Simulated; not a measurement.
## ¹⁷O NMR of the central transition in WO3

Cell: a measured structure from the Crystallography Open Database (COD), its atoms then relaxed with PBE in this cell.

Space group P6/mmm (No. 191); a = 7.2980, c = 3.8990 Å, γ = 120.00°.

```csv
site,Wyckoff,site symmetry,x,y,z
W,3f,mmm,0.5000,0.0000,0.0000
O4,3g,mmm,0.5000,0.0000,0.5000
O7,6l,mm2,0.2116,0.4231,0.0000
```

One atom of each set is listed.

Computed with an electronic-structure code: DFT, PBEsol, plane waves and PAW, scalar-relativistic, 420 eV cutoff, Γ-centred 5×5×8 k-points, Fermi–Dirac smearing 0.02 eV.

¹⁷O has I = 5/2 and Q = -25.58 mb (Pyykkö 2018); at 21.1 T its Larmor frequency is ν₀ = 121.8 MHz. Only the quadrupole interaction is simulated: positions count from each site's isotropic chemical shift, and J coupling is left out, as are shift anisotropy and dipolar coupling, which fast spinning averages.

(1) Simulate the second-order pattern (fast magic-angle spinning, Gaussian broadening 0.02 kHz) of site O4 (2 W at 1.95 Å, angle 180°).

## Answers

(1) The calculation gives C_Q = -2.65 MHz and η = 0.03, so ν_Q = 0.398 MHz and the centre of gravity lies at -2.84 ppm (-0.346 kHz).

(offset (kHz), height): (-0.8957, 0), (-0.8601, 3), (-0.8245, 5), (-0.7889, 5), (-0.7532, 6), (-0.7176, 6), (-0.6820, 6), (-0.6463, 6), (-0.6107, 7), (-0.5751, 8), (-0.5395, 76), (-0.5038, 62), (-0.4682, 46), (-0.4326, 41), (-0.3969, 38), (-0.3613, 38), (-0.3257, 38), (-0.2901, 39), (-0.2544, 42), (-0.2188, 48), (-0.1832, 59), (-0.1476, 100), (-0.1119, 52), (-0.0763, 0)

At O4 V_zz points along the line of its two bonds (within 1°).

At this cell the PBEsol pressure is -1.7 GPa (principal stresses up to 13 GPa in size), so it isn't the equilibrium cell of PBEsol. Without spin–orbit coupling the gradients at and beside W can be off by some per cent, at some sites by more.

Hardware: 4 threads of Arm Neoverse V2 (aarch64; 8 cores open to the job, memory cap 8.0 GiB, no GPU), a shared host with a load of 0.6 a core. Wall time 5.2 s, CPU time 19 s, peak memory 0.73 GiB.
